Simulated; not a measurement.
Level of theory: DFT PBE, scalar-relativistic, plane waves, PAW. Settings: cutoff 420 eV, Γ-centred meshes spaced at most about 0.3 Å⁻¹, and about 0.25 Å⁻¹ or finer for metals (2π included), Gaussian smearing. No spin polarisation.

Each guess is relaxed in cell and atoms at zero pressure, on a coarse mesh first where it starts far from rest and then on a converged one. The steps can't lower the symmetry of the start, but it can rise. Energies are static (0 K, no zero-point motion).

Two unrelaxed guesses for Ca₂SiN₂:

A.

```yaml
crystal:
  lattice:
    - [2.31965, 1.33925, 4.33683]
    - [-2.31965, 1.33925, 4.33683]
    - [0.00000, -2.67850, 4.33683]
  atoms:
    - { symbol: Ca, position: [0.83626, 0.83626, 0.83626] }
    - { symbol: Ca, position: [0.16374, 0.16374, 0.16374] }
    - { symbol: Si, position: [0.00000, 0.00000, 0.00000] }
    - { symbol: N, position: [0.30085, 0.30085, 0.30085] }
    - { symbol: N, position: [0.69915, 0.69915, 0.69915] }
```

B.

```yaml
crystal:
  lattice:
    - [4.18817, 0.00000, 0.00000]
    - [-2.09409, 3.62706, 0.00000]
    - [0.00000, 0.00000, 5.38399]
  atoms:
    - { symbol: Ca, position: [0.33333, 0.66667, 0.00000] }
    - { symbol: Ca, position: [0.66667, 0.33333, 0.00000] }
    - { symbol: Si, position: [0.00000, 0.00000, 0.00000] }
    - { symbol: N, position: [0.00000, 0.00000, 0.64890] }
    - { symbol: N, position: [0.00000, 0.00000, 0.35110] }
```

Question: Which guess leads to the lower structure, and by how much?

Answer: A ends lower, by 0.84 eV/atom. A: R-3m at 16.2 Å³/atom → R-3m at 14.2 Å³/atom; B: P6/mmm at 16.4 Å³/atom → P6/mmm at 27.5 Å³/atom. The shortest distance is 2.04 Å (Si–N) in the end of A and 1.17 Å (N–N) in the end of B. The end of B holds N–N pairs (shortest 1.17 Å); in the end of A the shortest N–N distance is 2.67 Å. End of A. Conventional cell: a = 3.088 Å, c = 25.714 Å. Ca is surrounded by 3 N at 2.43 Å; Si is surrounded by 6 N at 2.04 Å; N has 3 Si at 2.04 Å and 3 Ca at 2.43 Å. End of B. Conventional cell: a = 5.567 Å, c = 5.115 Å. Around Ca lie 3 Ca at 3.21 Å, 3 Si at 3.21 Å and 6 N at 3.77 Å; Si has 2 N at 1.97 Å, 2 N at 3.14 Å and 6 Ca at 3.21 Å; N has 1 N at 1.17 Å, 1 Si at 1.97 Å, 1 Si at 3.14 Å and 6 Ca at 3.77 Å.

Ends held by symmetry can be saddle points. A magnetic state wasn't ruled out in cells without spin, among them R-3m, P6/mmm.
